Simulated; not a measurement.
**Levels of theory for HfTe₂ (CdI2 type)**

All numbers come from a PAW code. Non-magnetic throughout; all numbers are computed.

Structure: HfTe₂ in the CdI2-type structure, at its r2SCAN+rVV10 minimum. The symmetry is P-3m1 (No. 164, trigonal); conventional cell a = 3.974 Å, c = 6.760 Å, 30.82 Å³ an atom. Hf has 6 Te at 2.88 Å; Te has 3 Hf at 2.88 Å.

```
Hf Te
1.0
     3.97431    0.00000    0.00000
    -1.98715    3.44185    0.00000
     0.00000    0.00000    6.76008
Hf Te
1 2
Direct
  0.00000 0.00000 0.00000
  0.33333 0.66667 0.25810
  0.66667 0.33333 0.74190
```

Relaxed lattice by functional, symmetry kept:
```csv
functional,k mesh,a (Å),c (Å),volume (Å³/atom)
PBE-D3(BJ),6×6×4,3.890,6.596,28.82
r2SCAN+rVV10,12×12×4,3.974,6.760,30.82
PBE-D4,12×12×4,3.903,6.608,29.06
```

On this one geometry the levels give:
```
  level   k mesh             gap (eV)  kind  edges  least direct gap (eV)        rough cost
    LDA  12×12×4  none (overlap 0.53)     –      –                      –   12 core-seconds
    PBE  12×12×4  none (overlap 0.47)     –      –                      –   17 core-seconds
PBE+SOC  12×12×4  none (overlap 0.82)     –      –                      –  110 core-seconds
 r2SCAN  12×12×4  none (overlap 0.23)     –      –                      –   30 core-seconds
```
All runs use a smearing of 0.02 eV.
Wave cutoffs: 420 eV, 500 eV (r2SCAN). Set aside, since their points miss a band edge that the other levels read or their mesh is too coarse: PBE0.
Costs come from shared machines and give only the order; PBE's includes the band path.

r2SCAN gives no gap: the lowest nominally empty band dips 0.23 eV below the top of the last filled one (its bottom at L, the top at Γ), so the cell is a metal or semimetal at this level. With PBE+SOC the bands overlap by 0.82 eV (counted from 1, band 58 peaks at Γ and band 59 bottoms out at L): no gap.

No level opens a gap, but no hybrid is among them, and semilocal functionals can close a real gap.

Only the levels marked +SOC include spin-orbit coupling.
